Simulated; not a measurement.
**Property card for Al$_{3}$GaO$_{6}$**

All numbers below come from DFT PBE, scalar-relativistic, plane waves, PAW.

Plane waves to 420 eV, a k mesh through Γ of 8×8×4 on the computed 10-atom cell and Gaussian smearing (0.02 eV); no spin polarisation.

The structure is relaxed at this level of theory with its symmetry kept, and needn't be the ground state of this composition.

```yaml
crystal:
  lattice:
    - [6.04727, -1.49130, 0.00065]
    - [6.04727, 1.49130, 0.00065]
    - [-1.35450, 0.00000, 5.55723]
  atoms:
    - { symbol: Al, position: [0.34333, 0.34333, 0.68608] }
    - { symbol: Al, position: [0.90797, 0.90797, 0.20289] }
    - { symbol: Al, position: [0.08727, 0.08727, 0.79218] }
    - { symbol: Ga, position: [0.65703, 0.65703, 0.31614] }
    - { symbol: O, position: [0.50524, 0.50524, 0.74241] }
    - { symbol: O, position: [0.48970, 0.48970, 0.25448] }
    - { symbol: O, position: [0.83009, 0.83009, 0.43831] }
    - { symbol: O, position: [0.17578, 0.17578, 0.57713] }
    - { symbol: O, position: [0.16122, 0.16122, 0.09950] }
    - { symbol: O, position: [0.84237, 0.84237, 0.89087] }
```

| Quantity | Value |
| --- | --- |
| Space group | Cm (No. 8) |
| Volume per atom | 10.02 Å³ |
| Formation energy from the elements' standard states (uncorrected) | -2.669 eV/atom |
| Kohn–Sham band gap | 3.68 eV, indirect from (0.458, -0.458, -0.500) to Γ |
| Orbital (Löwdin) character of the top 1 eV of the valence band | O 2p 97 % |
| Orbital (Löwdin) character of the lowest 1 eV of the conduction band | O 2s 29 %, Al 3s 23 %, Ga 4s 23 %, O 2p 13 %, Al 3p 9 % |
| Electron masses at the edge by direction of the standard setting (m_e; one valley, along these axes only; no spin-orbit coupling) | x: 0.36; y: 0.33; z: 0.34 |
| Hole masses at the edge by direction of the standard setting (m_e; one valley, along these axes only; no spin-orbit coupling) | x: 3.9; y: 4.8; z: 3.5 |
| Bader charge by site (e) | Al (1 in the cell) 2.55, Al (1 in the cell) 2.52, Al (1 in the cell) 2.52, Ga (1 in the cell) 1.92, O (1 in the cell) -1.69, O (1 in the cell) -1.58, O (1 in the cell) -1.60, O (1 in the cell) -1.52 |

The cell was found from a structure generator's guess, not taken from experiment. Kohn–Sham gaps at this level usually fall short of measured ones. Löwdin shares on free-atom orbitals overweight diffuse shells in the empty bands.

Wall-clock times with 10 atoms in the input, where recorded: PBE cell relaxation, 20 s; PBE single point, 68 s. They ran on 4 threads of Arm Neoverse V2. Launch command: `dft run input.yaml --threads 4 --pin off --max-ram 8192MiB --backend cpu --events-out ev --progress --plain --runs-dir out`. The times give a sense of scale, and aren't a controlled comparison. The hosts were shared, so the times are rough. The program was a development build.
